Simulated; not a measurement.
The computed numbers are results of PBE, scalar-relativistic (no spin polarisation) in a plane-wave PAW code at 420 eV, 10×10×10 k-mesh, Gaussian smearing of 0.05 eV; PAW files: the program's generated set soft_2.

A crystal of composition XSb, relaxed at this level of theory, gives this pattern between 10° and 80°.

Cu Kα1 powder pattern (kinematic, no thermal factors).
| 2θ (°) | relative intensity |
| --- | --- |
| 24.18 | 15 |
| 27.99 | 100 |
| 40.00 | 78 |
| 47.29 | 9 |
| 49.53 | 29 |
| 57.86 | 14 |
| 63.62 | 4 |
| 65.48 | 38 |
| 72.66 | 28 |
| 77.86 | 3 |

Question: Which lattice and cell does the pattern come from?

Answer: Cubic, space group Fm-3m (No. 225), a = 6.370 Å, b = 6.370 Å, c = 6.370 Å, α = 90.00°, β = 90.00°, γ = 90.00°. The line positions fix the lattice at most, not the space group, and lines under 1 % of the strongest aren't listed; this is the group of the computed cell.

A compound XSb has these computed properties.

- Band gap: zero (metallic)
- Density of states at the Fermi level: 0.83 states/(eV·atom)
- Bader charges: X 1.57; Sb -1.57 e
- f electrons (orthogonalised atomic orbitals): X 0.55
- Formation energy from the elements (0 K, uncorrected): -0.90 eV/atom
- Bulk modulus (Birch–Murnaghan): 79 GPa
- Pressure derivative B0′: 4.5

Sites: X on 4b, Sb on 4a.

Question: Which element is X?
A. Th
B. Pa
C. Ac
D. Ra

Answer: A. X is Th, so the compound is ThSb.

The start was a prototype's sites filled with these elements; the Crystallography Open Database holds the compound in this structure.

Spin–orbit coupling, which matters for such heavy elements, is left out. The cell is a metal with an odd number of electrons, and spin polarisation wasn't tried.

Cost: 8 of the runs behind this (PBE single point; inputs of 2 atoms) took 1.4 to 10 s of wall time each (median 1.5 s), on 2 threads (processor not recorded). The program was a development build.
